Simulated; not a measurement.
# ZrB2 (AlB2 type): response to moved atoms and strain

Aim: move atoms of ZrB2 (AlB2 type) or strain its cell, and read the forces, the stress and the rise in energy.

Method: DFT PBE, scalar-relativistic, plane waves, PAW.

1 further run of the same task is left out (set aside as unsound or not needed).

### Step 1. The system as given

The structure is hexagonal, space group P6/mmm (No. 191). The conventional cell has a = 3.171 Å, b = 3.171 Å, c = 3.543 Å, α = 90.00°, β = 90.00°, γ = 120.00°. Zr (site symmetry 6/mmm) is surrounded by 12 B at 2.55 Å. Around B (site symmetry -6m2) lie 3 B at 1.83 Å and 6 Zr at 2.55 Å.

As a file:

```cif
data_structure
_symmetry_space_group_name_H-M 'P 1'
_symmetry_Int_Tables_number 1
_cell_length_a 3.1710
_cell_length_b 3.1710
_cell_length_c 3.5428
_cell_angle_alpha 90.000
_cell_angle_beta 90.000
_cell_angle_gamma 120.000
_cell_volume 30.85
loop_
_atom_site_label
_atom_site_type_symbol
_atom_site_fract_x
_atom_site_fract_y
_atom_site_fract_z
_atom_site_occupancy
Zr1 Zr 0.00000 0.00000 0.00000 1
B1 B 0.33333 0.66667 0.50000 1
B2 B 0.66667 0.33333 0.50000 1
```

This cell comes from an earlier session at PBE: 10.283 Å³/atom at -0.02 GPa, on a 12×12×10 mesh.

The changes: atom 2 (B) moved 0.2 Å along y; atom 1 (Zr) moved 0.08 Å along y; strain e5 = -0.02, atoms carried along; strain e5 = +0.03, atoms carried along; all atoms moved at random (σ = 0.1 Å), cell strained at random (1 %); all atoms moved at random (σ = 0.1 Å), cell strained at random (1 %).

### Step 2. Atom 2 (B) moved 0.2 Å along y

input.yaml reads:

```yaml
crystal:
  lattice:
    - [3.1709581027, 0.0, 0.0]
    - [-1.5854790513, 2.7461302713, 0.0]
    - [0.0, 0.0, 3.5427929303]
  atoms:
    - { symbol: Zr, position: [0.0, 0.0, 0.0] }
    - { symbol: B, position: [0.3697482118, 0.7394964235, 0.5] }
    - { symbol: B, position: [0.6666666667, 0.3333333333, 0.5] }
basis:
  ecutwfc: 420
  ecutrho_ratio: 4
kpoints:
  mp_grid: { grid: [12, 12, 10] }
hamiltonian:
  xc: pbe
scf:
  occupations: { method: gaussian, width: 0.05 }
output:
  forces: true
  stress: true
  eigenvalues: true
  write_density: true
  write_potential: true
  elf: true
  volumetric_format: npy
```

The run is started by

```
dft run input.yaml --threads 2 --pin off --max-ram 2662MiB --backend cpu --events-out ev --progress --plain --runs-dir out
```

What it wrote, cut to the lines that bear on the results:

```text
Warning: RAYON_NUM_THREADS=2 ignored (pool sized by the plan → 2); use --threads N
[...]
Pseudopotentials: kind: paw
Pseudopotential: Zr, paw, valence charge 12, recommended cutoff 420 eV (normal), Zr.paw
Pseudopotential: B, paw, valence charge 3, recommended cutoff 420 eV (normal), B.paw
Functional definition: PBE
[...]
Crystal: 3 atoms, lattice volume = 30.850 Å³
Basis set: ecut = 420 eV, 575 PW (Γ), exchange–correlation on 48×48×48 points (8 copies of the dense FFT grid, shifted against one another)
Bands: 13, of which v1, the nominal top of the filled ones, is band 9 counted from 1 (8 counted from 0)
Symmetry: 4 space group operations
Space group: Amm2 (ITA 38), of the structure as read, at distance tolerance 3.1e-5 Å
k-points: 258 of 1440 (time reversal used)
[...]
SCF iter   1: F=—  HF=-4498.391527 eV  |F-HF|=—  |Δ(HF+E_count)|=         —  Δρ=1.76e-3  dr2=5.09e-4  ethr=1.77e-3  ⟨swp⟩=5.1  Hψ=16549  notcnv=0
[...]
SCF iter   6: F=-4498.391797 eV  HF=-4498.391797 eV  |F-HF|=5.64e-11  |Δ(HF+E_count)|=  1.81e-10  Δρ=8.08e-7  dr2=1.33e-10  ethr=1.12e-11  ⟨swp⟩=4.4  Hψ=17175  notcnv=0
[...]
SCF converged after 6 iterations
Free energy (F): -4498.391797 eV
[...]
E sigma→0 (E₀):  -4498.391694 eV
Entropy (-TS):   -0.000206 eV (-0.069 meV/atom)
Fermi energy:    15.691707 eV
[...]
--- Forces (eV/Å), atoms counted from 1 ---
  atom   1  Zr     0.00000000     1.12495491     0.00000000
  atom   2  B     -0.00000000    -3.55672778     0.00000000
  atom   3  B      0.00000000     2.43177549     0.00000000
[...]
--- Stress (GPa, compression-positive) ---
        4.304558       0.000000       0.000000
        0.000000       7.012349       0.000000
        0.000000       0.000000       0.588983
  P = ⅓ Tr σ = 3.9686 GPa (39.686 kbar)
--- Band table (eV; the first three rows and the last of 258) ---
  k-point 0: bands = ["-32.9057", "-11.1010", "-10.5725", "-10.5147", "2.9887", "12.3736", "13.1619", "13.2994", "13.8772", "18.9501", "19.0081", "19.1946", "19.2205"]
[...]
```

It took 10 s on 2 threads of Arm Neoverse N1, shared host; peak memory 0.41 GiB.

Read off: volume 10.283 Å³/atom, pressure 3.97 GPa, metallic.

Forces on the atoms, as numbers:

```
atom  x (eV/Å)  y (eV/Å)  z (eV/Å)
 Zr1     0.000     1.125     0.000
  B2     0.000    -3.557     0.000
  B3     0.000     2.432     0.000
```

Axes a, b and c in the maps are those of this run's conventional cell (a, b, c = 3.543, 3.171, 5.492 Å).

Density in a lattice plane of the grid's cell (edges 3.54 and 5.49 Å, at 0.000 of the third edge), which holds Zr and B.

Ten even steps from ' ' (0.15 e/Å³) to '@' (3.95 e/Å³):
```
@@@@%%++..              ..++%%@@
%%##++::                  ::++##
--::..                      ..::
                ..              
            ..........          
          ......  ......        
          ....      ....        
          ..............        
          ....::::::....        
          ....::::::....        
          ..............        
          ......  ......        
          ....      ....        
            ..........          
                ..              
                                
--::..                      ..::
%%##++::                  ::++##
@@@@%%++..              ..++%%@@
**%%@@**::              ::**@@%%
```
Columns run along the first of these edges and rows up along the second, over one cell in 16 and 20 even steps from the bottom left corner. Atoms in the plane (fractional): Zr at (0.00, 0.00), B at (0.50, 0.37), B at (0.50, 0.67).

ELF in the same plane.

Ten even steps from '0' (0.00) to '9' (0.87):
```
4688511222115886
8986212343212689
7642124565421246
2222356666653222
2235676434676532
3457763000367754
4457763000367754
3346776434677643
2235789999987532
1235789999987532
2246787656787642
3456774101477654
4467763000367764
3456775212577654
2224566656665422
2211245555542112
7652113343311256
8986211222112689
4688511111115886
0279621111126972
```
Columns run along the first of these edges and rows up along the second, over one cell in 16 and 20 even steps from the bottom left corner. Atoms in the plane (fractional): Zr at (0.00, 0.00), B at (0.50, 0.37), B at (0.50, 0.67).

Both are smooth fields of the valence electrons: close to the nuclei they are not physical.

Maxima of ELF outside the ion cores: 0.87 on the B–B line, 0.7 Å from B.

### Step 3. Atom 1 (Zr) moved 0.08 Å along y

input.yaml reads:

```yaml
crystal:
  lattice:
    - [3.1709581027, 0.0, 0.0]
    - [-1.5854790513, 2.7461302713, 0.0]
    - [0.0, 0.0, 3.5427929303]
  atoms:
    - { symbol: Zr, position: [0.0145659514, 0.0291319027, 0.0] }
    - { symbol: B, position: [0.3333333333, 0.6666666667, 0.5] }
    - { symbol: B, position: [0.6666666667, 0.3333333333, 0.5] }
basis:
  ecutwfc: 420
  ecutrho_ratio: 4
kpoints:
  mp_grid: { grid: [12, 12, 10] }
hamiltonian:
  xc: pbe
scf:
  occupations: { method: gaussian, width: 0.05 }
output:
  forces: true
  stress: true
  eigenvalues: true
```

The run is started by

```
dft run input.yaml --threads 2 --pin off --max-ram 2662MiB --backend cpu --events-out ev --progress --plain --runs-dir out
```

What it wrote, cut to the lines that bear on the results:

```text
Warning: RAYON_NUM_THREADS=2 ignored (pool sized by the plan → 2); use --threads N
[...]
Pseudopotentials: kind: paw
Pseudopotential: Zr, paw, valence charge 12, recommended cutoff 420 eV (normal), Zr.paw
Pseudopotential: B, paw, valence charge 3, recommended cutoff 420 eV (normal), B.paw
Functional definition: PBE
[...]
Crystal: 3 atoms, lattice volume = 30.850 Å³
Basis set: ecut = 420 eV, 575 PW (Γ), exchange–correlation on 48×48×48 points (8 copies of the dense FFT grid, shifted against one another)
Bands: 13, of which v1, the nominal top of the filled ones, is band 9 counted from 1 (8 counted from 0)
Symmetry: 4 space group operations
Space group: Amm2 (ITA 38), of the structure as read, at distance tolerance 3.1e-5 Å
k-points: 258 of 1440 (time reversal used)
[...]
SCF iter   1: F=—  HF=-4498.681672 eV  |F-HF|=—  |Δ(HF+E_count)|=         —  Δρ=1.62e-3  dr2=6.45e-4  ethr=1.77e-3  ⟨swp⟩=4.9  Hψ=16350  notcnv=0
[...]
SCF iter   6: F=-4498.681627 eV  HF=-4498.681627 eV  |F-HF|=3.05e-10  |Δ(HF+E_count)|=   2.19e-9  Δρ=1.35e-6  dr2=4.33e-10  ethr=3.68e-11  ⟨swp⟩=1.2  Hψ=10152  notcnv=0
[...]
SCF converged after 6 iterations
Free energy (F): -4498.681627 eV
[...]
E sigma→0 (E₀):  -4498.681397 eV
Entropy (-TS):   -0.000460 eV (-0.153 meV/atom)
Fermi energy:    15.827942 eV
[...]
--- Forces (eV/Å), atoms counted from 1 ---
  atom   1  Zr    -0.00000000    -1.02699096     0.00000000
  atom   2  B      0.00000000     0.54064984     0.00000000
  atom   3  B      0.00000000     0.48633354     0.00000000
[...]
--- Stress (GPa, compression-positive) ---
       -0.014501       0.000000       0.000000
        0.000000       0.429210       0.000000
        0.000000       0.000000       0.831455
  P = ⅓ Tr σ = 0.4154 GPa (4.154 kbar)
--- Band table (eV; the first three rows and the last of 258) ---
  k-point 0: bands = ["-32.9013", "-11.0924", "-10.5373", "-10.5370", "3.0214", "13.1306", "13.1375", "13.1603", "13.3694", "19.1130", "19.1232", "19.5308", "19.7880"]
[...]
```

Run time: 7 s. Hardware: 2 threads of Arm Neoverse N1, shared host; peak memory 0.41 GiB.

In short: volume 10.283 Å³/atom, pressure 0.42 GPa, a metal on this mesh.

Forces on the atoms, as numbers:

```
atom  x (eV/Å)  y (eV/Å)  z (eV/Å)
 Zr1     0.000    -1.027     0.000
  B2     0.000     0.541     0.000
  B3     0.000     0.486     0.000
```

### Step 4. Strain e5 = -0.02, atoms carried along

input.yaml reads:

```yaml
crystal:
  lattice:
    - [3.1709581027, 0.0, -0.031709581]
    - [-1.5854790513, 2.7461302713, 0.0158547905]
    - [-0.0354279293, 0.0, 3.5427929303]
  atoms:
    - { symbol: Zr, position: [0.0, 0.0, 0.0] }
    - { symbol: B, position: [0.3333333333, 0.6666666667, 0.5] }
    - { symbol: B, position: [0.6666666667, 0.3333333333, 0.5] }
basis:
  ecutwfc: 420
  ecutrho_ratio: 4
kpoints:
  mp_grid: { grid: [12, 12, 10] }
hamiltonian:
  xc: pbe
scf:
  occupations: { method: gaussian, width: 0.05 }
output:
  forces: true
  stress: true
  eigenvalues: true
```

The run is started by

```
dft run input.yaml --threads 2 --pin off --max-ram 2662MiB --backend cpu --events-out ev --progress --plain --runs-dir out
```

What it wrote, cut to the lines that bear on the results:

```text
Warning: RAYON_NUM_THREADS=2 ignored (pool sized by the plan → 2); use --threads N
[...]
Pseudopotentials: kind: paw
Pseudopotential: Zr, paw, valence charge 12, recommended cutoff 420 eV (normal), Zr.paw
Pseudopotential: B, paw, valence charge 3, recommended cutoff 420 eV (normal), B.paw
Functional definition: PBE
[...]
Crystal: 3 atoms, lattice volume = 30.847 Å³
Basis set: ecut = 420 eV, 575 PW (Γ), exchange–correlation on 48×48×48 points (8 copies of the dense FFT grid, shifted against one another)
Bands: 13, of which v1, the nominal top of the filled ones, is band 9 counted from 1 (8 counted from 0)
Symmetry: 4 space group operations
Space group: C2/m (ITA 12), of the structure as read, at distance tolerance 3.1e-5 Å
k-points: 398 of 1440
[...]
SCF iter   1: F=—  HF=-4498.713338 eV  |F-HF|=—  |Δ(HF+E_count)|=         —  Δρ=1.51e-3  dr2=5.01e-4  ethr=1.77e-3  ⟨swp⟩=4.9  Hψ=25214  notcnv=0
[...]
SCF iter   6: F=-4498.713337 eV  HF=-4498.713337 eV  |F-HF|=7.65e-8  |Δ(HF+E_count)|=   3.09e-7  Δρ=2.14e-5  dr2=9.76e-8  ethr=5.56e-10  ⟨swp⟩=2.4  Hψ=19360  notcnv=0
[...]
SCF converged after 6 iterations
Free energy (F): -4498.713337 eV
[...]
E sigma→0 (E₀):  -4498.713124 eV
Entropy (-TS):   -0.000425 eV (-0.142 meV/atom)
Fermi energy:    15.835924 eV
[...]
--- Forces (eV/Å), atoms counted from 1 ---
  atom   1  Zr     0.00000000     0.00000000     0.00000000
  atom   2  B     -0.00000000    -0.00522292     0.00000000
  atom   3  B      0.00000000     0.00522292     0.00000000
[...]
--- Stress (GPa, compression-positive) ---
        0.101403      -0.000000       4.860566
       -0.000000       0.006618      -0.000000
        4.860566      -0.000000       0.194919
  P = ⅓ Tr σ = 0.1010 GPa (1.010 kbar)
--- Band table (eV; the first three rows and the last of 398) ---
  k-point 0: bands = ["-32.9006", "-11.0890", "-10.5361", "-10.5358", "3.0225", "13.1312", "13.1335", "13.1586", "13.3762", "19.0882", "19.0936", "19.8900", "19.9109"]
[...]
```

Wall time 6.7 s (2 threads of Arm Neoverse N1, shared host); peak memory 0.42 GiB.

In short: volume 10.282 Å³/atom, pressure 0.10 GPa, a metal on this mesh.

(Part 1 of 2 ends here.)
